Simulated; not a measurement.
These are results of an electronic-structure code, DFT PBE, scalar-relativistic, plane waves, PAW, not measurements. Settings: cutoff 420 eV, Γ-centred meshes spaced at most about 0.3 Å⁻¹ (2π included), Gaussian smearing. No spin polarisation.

Each guess is relaxed in cell and atoms at zero pressure, on a coarse mesh first where it starts far from rest and then on a converged one. The steps can't lower the symmetry of the start, but it can rise. Energies are static (0 K, no zero-point motion).

Two unrelaxed guesses for MgCd₂Se₃:

A.

```cif
data_structure
_symmetry_space_group_name_H-M 'P-3m1'
_symmetry_Int_Tables_number 164
_cell_length_a 4.1330
_cell_length_b 4.1330
_cell_length_c 10.1238
_cell_angle_alpha 90.000
_cell_angle_beta 90.000
_cell_angle_gamma 120.000
_cell_volume 149.76
loop_
_atom_site_label
_atom_site_type_symbol
_atom_site_symmetry_multiplicity
_atom_site_Wyckoff_symbol
_atom_site_fract_x
_atom_site_fract_y
_atom_site_fract_z
_atom_site_occupancy
Mg1 Mg 1 b 0.00000 0.00000 0.50000 1
Cd1 Cd 2 d 0.33333 0.66667 0.16667 1
Se1 Se 2 d 0.66667 0.33333 0.33333 1
Se2 Se 1 a 0.00000 0.00000 0.00000 1
```

B.

```cif
data_structure
_symmetry_space_group_name_H-M 'P-3m1'
_symmetry_Int_Tables_number 164
_cell_length_a 4.1330
_cell_length_b 4.1330
_cell_length_c 10.1238
_cell_angle_alpha 90.000
_cell_angle_beta 90.000
_cell_angle_gamma 120.000
_cell_volume 149.76
loop_
_atom_site_label
_atom_site_type_symbol
_atom_site_symmetry_multiplicity
_atom_site_Wyckoff_symbol
_atom_site_fract_x
_atom_site_fract_y
_atom_site_fract_z
_atom_site_occupancy
Mg1 Mg 1 a 0.00000 0.00000 0.00000 1
Cd1 Cd 2 d 0.33333 0.66667 0.66667 1
Se1 Se 1 b 0.00000 0.00000 0.50000 1
Se2 Se 2 d 0.33333 0.66667 0.16667 1
```

Question: Do they relax into the same structure? If not, which is lower?

Answer: Yes. Both fall into one structure. A: P-3m1 at 25.0 Å³/atom → P-3m1 at 22.7 Å³/atom; B: P-3m1 at 25.0 Å³/atom → P-3m1 at 22.7 Å³/atom. Conventional cell: a = 4.007 Å, c = 9.813 Å. Mg has 6 Se at 2.78 Å; Cd has 6 Se at 2.85–2.86 Å; Se on a site of symmetry 3m is surrounded by 3 Mg at 2.78 Å and 3 Cd at 2.86 Å; around Se on a site of symmetry -3m lie 6 Cd at 2.85 Å.

```xyz
6
Lattice="4.0072 0.0000 0.0000 -2.0036 3.4703 0.0000 0.0000 0.0000 9.8126" Properties=species:S:1:pos:R:3 pbc="T T T"
Mg    0.0000    0.0000    4.9063
Cd    0.0000    2.3136    1.6723
Cd    2.0036    1.1568    8.1403
Se    2.0036    1.1568    3.3596
Se    0.0000    2.3136    6.4530
Se    0.0000    0.0000    0.0000
```

Ends held by symmetry can be saddle points. This end isn't the lowest form computed: that has Mg and Cd ordered on zinc blende sites, space group P3m1 (No. 156) and lies 111 meV/atom below it. Some candidate types were left out of the draw beforehand, so a known form may be missing.
